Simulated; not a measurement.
Method: DFT PBE, scalar-relativistic, plane waves, PAW. Settings: cutoff 420 eV, Γ-centred meshes spaced at most about 0.3 Å⁻¹, and about 0.25 Å⁻¹ or finer for metals (2π included), Gaussian smearing. No spin polarisation in the final relaxations.

These are static total energies at zero pressure. All come from trial cells, and lower structures may exist.

**Question.** Which of these relaxed structures of B is the lowest in energy?
1.

```
CELL_PARAMETERS angstrom
5.07283 0.00000 0.00000
-2.53641 4.39320 0.00000
0.00000 0.00000 1.86039
ATOMIC_POSITIONS crystal
B 0.65637 0.65637 0.16667
B 0.34363 0.00000 0.50000
B 0.00000 0.34363 0.83333
B 0.00000 0.65637 0.33333
B 0.34363 0.34363 0.66667
B 0.65637 0.00000 0.00000
```

2.

```
CELL_PARAMETERS angstrom
4.01152 0.00000 0.00000
0.00000 4.01152 0.00000
0.00000 0.00000 1.86080
ATOMIC_POSITIONS crystal
B 0.30700 0.00000 0.75000
B 0.69300 0.00000 0.25000
B 0.00000 0.30700 0.00000
B 0.00000 0.69300 0.50000
```

3.

```
CELL_PARAMETERS angstrom
5.25432 0.00000 0.00000
0.00000 4.50981 0.00000
0.00000 0.00000 3.02849
ATOMIC_POSITIONS crystal
B 0.41635 0.00000 0.74914
B 0.08365 0.00000 0.74914
B 0.58365 0.00000 0.25086
B 0.91635 0.00000 0.25086
B 0.00000 0.32178 0.00000
B 0.50000 0.67822 0.00000
B 0.00000 0.67822 0.00000
B 0.50000 0.32178 0.00000
```

4.

```
CELL_PARAMETERS angstrom
1.14532 -3.26472 0.00000
1.14532 3.26472 0.00000
0.00000 0.00000 2.88465
ATOMIC_POSITIONS crystal
B 0.85852 0.14148 0.00000
B 0.14148 0.85852 0.00000
B 0.00000 0.00000 0.50000
```

**Answer.** 1. It has space group P6_122 (No. 178); the next, 2, with space group P4_122 (No. 91), lies 71 meV/atom higher. Counting all near atoms (those within 1.25 times the shortest such distance or 1.15 times the sum of covalent radii; a plus sign parts nearer from farther groups), the lowest has B 6 and the next has B 6+2.

Cells relaxed within their symmetry can be saddle points. The part of the Crystallography Open Database at hand lists B in space groups No. 58, 134, 166; no cell shown has one of them. Some structure types and database cells were kept out of the candidates from the start, so a known form may be missing.

Cost: 4 of the runs behind this (PBE cell relaxation; inputs of 3 to 8 atoms) took 45 to 97 s of wall time each, on one thread of various AMD EPYC, Arm Neoverse and Intel Xeon processors. Launch command: `dft run input.yaml --threads 1 --pin off --max-ram 2560MiB --backend cpu --events-out ev --progress --plain --runs-dir out`. The hosts were shared with other jobs. The program was a development build.
